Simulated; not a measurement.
La3YN4, ordered on the wurtzite lattice (Pm) with 8 atoms a cell at its r2SCAN geometry, run in a PAW code at 4 levels of theory. Note: simulated data, non-magnetic, for a generated structure that need not be the stable one.

The PBE+SOC input:
```yaml
crystal:
  lattice:
    - [5.6907074344, 0.0, 0.0009866561]
    - [0.0, 4.086231152, 0.0]
    - [0.0009728633, 0.0, 7.1430577892]
  atoms:
    - { symbol: "Y", position: [0.0209857396, 0.0, 0.6650621] }
    - { symbol: La, position: [0.026119518, 0.5, 0.1661448714] }
    - { symbol: La, position: [0.5305905742, 0.5, 0.8293555572] }
    - { symbol: La, position: [0.5275185338, 0.0, 0.339965824] }
    - { symbol: "N", position: [0.6225475701, 0.0, 0.6674717161] }
    - { symbol: "N", position: [0.5957746027, 0.5, 0.1666957712] }
    - { symbol: "N", position: [0.089813152, 0.5, 0.8187840859] }
    - { symbol: "N", position: [0.0866503097, 0.0, 0.3465200742] }
kpoints:
  mp_grid: { grid: [4, 6, 4] }
  band_path:
    path:
      - [0.0, 0.0, 0.0]
      - [0.0, -0.5, 0.0]
      - [0.0, -0.5, -0.5]
      - [0.0, 0.0, -0.5]
      - [-0.5, 0.0, -0.5]
      - [-0.5, -0.5, -0.5]
      - [-0.5, -0.5, 0.0]
      - [-0.5, 0.0, 0.0]
    npoints: 1
hamiltonian:
  xc: pbe
scf:
  occupations: { method: fixed }
  n_extra_bands: 12
magnetization:
  noncollinear: true
  spin_orbit: true
output:
  forces: true
  stress: true
  eigenvalues: true
```

Main results, then, where recorded, the levels near the gap in eV from the Fermi energy (columns number the bands from 0), one row a point of the path (Γ, Z, D, B, A, E, C₂, Y₂):
```
Crystal: 8 atoms, lattice volume = 166.101 Å³
Symmetry: 2 space group operations + 2 with time reversal
Magnetic group: BNS 6.19 (UNI 26)
```
```
Basis set: ecut = 420 eV, 3281 PW (Γ)
Bands: 76, of which v1, the nominal top of the filled ones, is band 64 counted from 1 (63 counted from 0)
k-points: 40 of 96 (time reversal used)
Free energy (F): -24162.380866 eV
Fermi energy:    9.418130 eV
--- Forces (eV/Å), atoms counted from 1 ---
  atom   1  Y       0.00514      0.00000      0.00525
  atom   2  La    -0.02666      0.00000    -0.00629
  atom   3  La    -0.02787      0.00000    -0.00286
  atom   4  La    -0.02774      0.00000      0.00268
  atom   5  N     -0.00499      0.00000    -0.00052
  atom   6  N       0.02870      0.00000    -0.00051
  atom   7  N       0.02863      0.00000      0.03352
  atom   8  N       0.02480      0.00000    -0.03124
--- Stress (GPa, compression-positive) ---
        0.633239       0.000000       0.002880
        0.000000       0.353642       0.000000
        0.002880       0.000000       0.317391
  P = ⅓ Tr σ = 0.4348 GPa (4.348 kbar)
```
```tsv
band_58	band_59	band_60	band_61	band_62	band_63	band_64	band_65	band_66	band_67	band_68	band_69
-0.570	-0.570	-0.331	-0.331	-0.250	-0.250	1.394	1.394	1.906	1.906	2.578	2.578
-0.489	-0.489	-0.210	-0.210	-0.149	-0.149	1.945	1.945	2.076	2.076	2.252	2.252
-0.471	-0.471	-0.354	-0.354	0.000	0.000	1.704	1.704	2.050	2.050	2.559	2.559
-0.938	-0.938	-0.655	-0.655	-0.345	-0.345	2.006	2.006	2.149	2.149	2.521	2.521
-1.407	-1.407	-1.309	-1.309	-1.279	-1.279	2.677	2.677	2.890	2.890	3.017	3.017
-0.697	-0.697	-0.659	-0.659	-0.356	-0.356	2.555	2.555	2.731	2.731	2.748	2.748
-0.833	-0.833	-0.641	-0.641	-0.462	-0.462	2.397	2.397	2.542	2.542	2.604	2.604
-1.055	-1.055	-0.828	-0.828	-0.635	-0.635	2.388	2.388	2.511	2.511	2.702	2.702
```

With PBE+SOC the valence top lies at D and the conduction bottom at Γ, 1.39 eV higher; the smallest vertical gap, at Γ, is 1.64 eV.

Task: Another run on the same cell gave
```
Basis set: ecut = 500 eV, 4217 PW (Γ)
Bands: 38, of which v1, the nominal top of the filled ones, is band 32 counted from 1 (31 counted from 0)
k-points: 40 of 96 (time reversal used)
Free energy (F): -24205.506673 eV
Fermi energy:    9.291785 eV
--- Forces (eV/Å), atoms counted from 1 ---
  atom   1  Y     -0.00040      0.00000    -0.00074
  atom   2  La    -0.00022      0.00000      0.00010
  atom   3  La    -0.00044      0.00000    -0.00146
  atom   4  La      0.00033      0.00000      0.00117
  atom   5  N       0.00023      0.00000    -0.00071
  atom   6  N       0.00070      0.00000      0.00023
  atom   7  N       0.00017      0.00000      0.00051
  atom   8  N     -0.00034      0.00000      0.00086
--- Stress (GPa, compression-positive) ---
       -0.001980       0.000000      -0.000521
        0.000000       0.001864       0.000000
       -0.000521       0.000000       0.000512
  P = ⅓ Tr σ = 0.0001 GPa (0.001 kbar)
```
```tsv
band_29	band_30	band_31	band_32	band_33	band_34
-0.552	-0.310	-0.279	1.756	2.216	2.929
-0.470	-0.207	-0.162	2.248	2.386	2.570
-0.466	-0.374	0.000	2.001	2.369	2.893
-0.943	-0.670	-0.341	2.337	2.479	2.922
-1.444	-1.356	-1.310	3.045	3.290	3.417
-0.715	-0.674	-0.358	2.888	3.087	3.100
-0.855	-0.602	-0.508	2.715	2.899	2.926
-1.049	-0.852	-0.648	2.735	2.876	3.061
```
Which level of theory and mesh gave it?

Result: It is r2SCAN, on 4×6×4; the blocks that differ from the first input, but for the band path:
```yaml
hamiltonian:
  xc: r2scan
scf:
  occupations: { method: fixed }
  n_extra_bands: 6
```
(magnetization left out)
r2SCAN gives an indirect gap of 1.76 eV, from D to Γ; the least direct gap is 2.00 eV at D. The mean stress is close to zero (0.00 GPa).

Task: In the first input these blocks are replaced (the band path and keys that only write files left aside):
```yaml
kpoints:
  mp_grid: { grid: [4, 4, 2] }
hamiltonian:
  xc: hse06
scf:
  occupations: { method: fixed }
  n_extra_bands: 6
```
(magnetization left out)
What comes out?

Result:
```
Basis set: ecut = 420 eV, 3281 PW (Γ)
Bands: 38, of which v1, the nominal top of the filled ones, is band 32 counted from 1 (31 counted from 0)
k-points: 18 of 32 (time reversal used)
Exchange kernel: α = 0.2500, screened, ω = 0.2079 Å⁻¹, Wigner–Seitz truncation, v(0) = 1034.4735 eV·Å³, q-mesh 4×4×2
hybrid outer 1: dexx = +5.314e-2 eV, tail = 1.43e-4 eV
hybrid outer 2: dexx = +3.113e-6 eV, tail = 4.57e-8 eV, Δε = 4.72e-3 eV, ΔF = 9.38e-3 eV/Å
hybrid outer 3: dexx = +1.085e-9 eV, tail = 2.41e-9 eV, Δε = 6.40e-5 eV, ΔF = 6.67e-5 eV/Å
Free energy (F): -24161.307124 eV
Fermi energy:    8.800033 eV
--- Forces (eV/Å), atoms counted from 1 ---
  atom   1  Y     -0.09204      0.00000    -0.01895
  atom   2  La    -0.07418      0.00000      0.01661
  atom   3  La    -0.00451      0.00000    -0.01345
  atom   4  La    -0.00364      0.00000      0.01806
  atom   5  N       0.00658      0.00000    -0.00843
  atom   6  N       0.03590      0.00000    -0.00104
  atom   7  N       0.06435      0.00000      0.04697
  atom   8  N       0.06747      0.00000    -0.03977
--- Stress (GPa, compression-positive) ---
       -0.993855       0.000000      -0.006579
        0.000000      -0.984051       0.000000
       -0.006579       0.000000      -0.920971
  P = ⅓ Tr σ = -0.9663 GPa (-9.663 kbar)
```
```tsv
band_29	band_30	band_31	band_32	band_33	band_34
-0.544	-0.323	-0.318	2.418	2.914	3.769
-0.479	-0.236	-0.194	2.958	3.081	3.293
-0.453	-0.391	0.000	2.686	3.073	3.680
-0.997	-0.698	-0.378	3.058	3.219	3.744
-1.496	-1.423	-1.360	4.035	4.379	4.452
-0.735	-0.677	-0.369	3.743	3.945	3.978
-0.911	-0.616	-0.536	3.507	3.693	3.702
-1.082	-0.885	-0.657	3.617	3.811	3.987
```
With HSE06 the valence top lies at D and the conduction bottom at Γ, 2.42 eV higher; the smallest vertical gap, at D, is 2.69 eV. The mean pressure at these positions is -1.0 GPa, compression counted positive. (The program warns that its thresholds are loose for a hybrid's stress.)

PBE0. Against the first input these blocks differ (the band path and keys that only write files left aside):
```yaml
kpoints:
  mp_grid: { grid: [4, 4, 2] }
hamiltonian:
  xc: pbe0
scf:
  occupations: { method: fixed }
  n_extra_bands: 6
```
(magnetization left out)

```
Basis set: ecut = 420 eV, 3281 PW (Γ)
Bands: 38, of which v1, the nominal top of the filled ones, is band 32 counted from 1 (31 counted from 0)
k-points: 18 of 32 (time reversal used)
hybrid outer 1: dexx = +7.917e-2 eV, tail = 1.42e-4 eV
hybrid outer 2: dexx = +4.923e-6 eV, tail = 1.03e-7 eV, Δε = 3.44e-3 eV, ΔF = 9.66e-3 eV/Å
hybrid outer 3: dexx = +1.901e-9 eV, tail = 1.44e-9 eV, Δε = 4.11e-5 eV, ΔF = 7.87e-5 eV/Å
Free energy (F): -24158.000147 eV
Fermi energy:    8.429441 eV
--- Forces (eV/Å), atoms counted from 1 ---
  atom   1  Y     -0.09277      0.00000    -0.02002
  atom   2  La    -0.06925      0.00000      0.01712
  atom   3  La      0.00033      0.00000    -0.01477
  atom   4  La      0.00134      0.00000      0.01947
  atom   5  N       0.00631      0.00000    -0.00784
  atom   6  N       0.02942      0.00000    -0.00174
  atom   7  N       0.05987      0.00000      0.04432
  atom   8  N       0.06467      0.00000    -0.03654
--- Stress (GPa, compression-positive) ---
       -0.946286       0.000000      -0.006535
        0.000000      -0.875212       0.000000
       -0.006535       0.000000      -0.816109
  P = ⅓ Tr σ = -0.8792 GPa (-8.792 kbar)
```
```tsv
band_29	band_30	band_31	band_32	band_33	band_34
-0.540	-0.328	-0.322	3.103	3.627	4.497
-0.478	-0.241	-0.202	3.675	3.803	4.014
-0.444	-0.396	0.000	3.399	3.790	4.403
-1.011	-0.703	-0.384	3.778	3.939	4.462
-1.514	-1.439	-1.376	4.759	5.111	5.180
-0.740	-0.681	-0.373	4.467	4.671	4.705
-0.924	-0.624	-0.544	4.228	4.413	4.425
-1.095	-0.894	-0.662	4.334	4.528	4.711
```

The PBE0 gap is indirect, 3.10 eV (D to Γ), below the direct gap of 3.40 eV at D. The mean pressure at these positions is -0.9 GPa, compression counted positive. (The program warns that its thresholds are loose for a hybrid's stress.)

Small level splittings and stresses of the hybrids carry the error of their coarser meshes.

Totals of different functionals, or with and without spin-orbit coupling, can't be compared.

Only the levels marked +SOC include spin-orbit coupling.

Time and hardware: 7 timed runs behind this (inputs of 8 atoms) took 19 s to 3.1 min of wall time each (median 99 s), on 4 threads of Arm Neoverse V1. For example: PBE band structure, 19 s; r2SCAN single point, 21 s; PBE relaxation, 99 s; r2SCAN relaxation, 2.1 min; HSE06 single point, 3 min; PBE0 single point, 3.1 min. Launch command: `dft run input.yaml --threads 4 --pin off --max-ram 6451MiB --backend cpu --events-out ev --progress --plain --runs-dir out`. This isn't a like-for-like benchmark. The hosts were shared with other jobs. The program was a development build.
